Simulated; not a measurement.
# PtS under changes of volume

One of the cells (18.569 Å³/atom); the others are scaled copies at fixed shape and fractional positions:

```xyz
2
Lattice="3.5288 0.0000 0.0000 -1.7644 3.0560 0.0000 0.0000 0.0000 3.4439" Properties=species:S:1:pos:R:3 pbc="T T T"
Pt    0.0000    0.0000    0.0000
S     1.7644    1.0187    1.7219
```

The cell comes from a database or a generator and needn't be the stable form of this composition.

```yaml
Program: an electronic-structure code
Functional: PBE
Potentials_or_basis: all-electron LAPW, scalar-relativistic
Cutoff: 239 eV (chosen from the basis error)
Basis_error_allowed: 0.0005 eV/atom
k_mesh: 9 × 9 × 8
Occupations: fermi-dirac, width 0.05 eV
Spin: no spin polarisation
```

```tsv
volume (Å³/atom)	energy over the lowest point (meV/atom)	pressure (GPa)
17.455	0.00	-5.7
17.827	16.02	-8.0
18.198	36.92	-10.0
18.569	62.07	-11.7
18.941	90.91	-13.1
19.312	?	?
19.683	157.74	-15.5
```

Q: What does the run at 19.312 Å³/atom give?

A: Energy over the lowest point 122.95 meV/atom; pressure -14.4 GPa.

Worked out: A Birch-Murnaghan fit of order 3 (a polynomial in V^(-2/3)) to the other rows has no minimum within the range. It gives 122.95 meV/atom at 19.312 Å³/atom, against the run's 122.95, and -dE/dV = -14.5 GPa, against -14.4.

Energies are extrapolated to zero smearing.

Run times: 7 timed runs behind this (PBE single point; inputs of 2 atoms) took 33 to 34 s of wall time each (median 34 s), on one thread of Arm Neoverse V1. Launch command: `dft run input.yaml --threads 1 --pin off --max-ram 3072MiB --backend cpu --events-out ev --progress --plain --runs-dir out`. The hosts were shared, so the times are rough. The program was a development build.
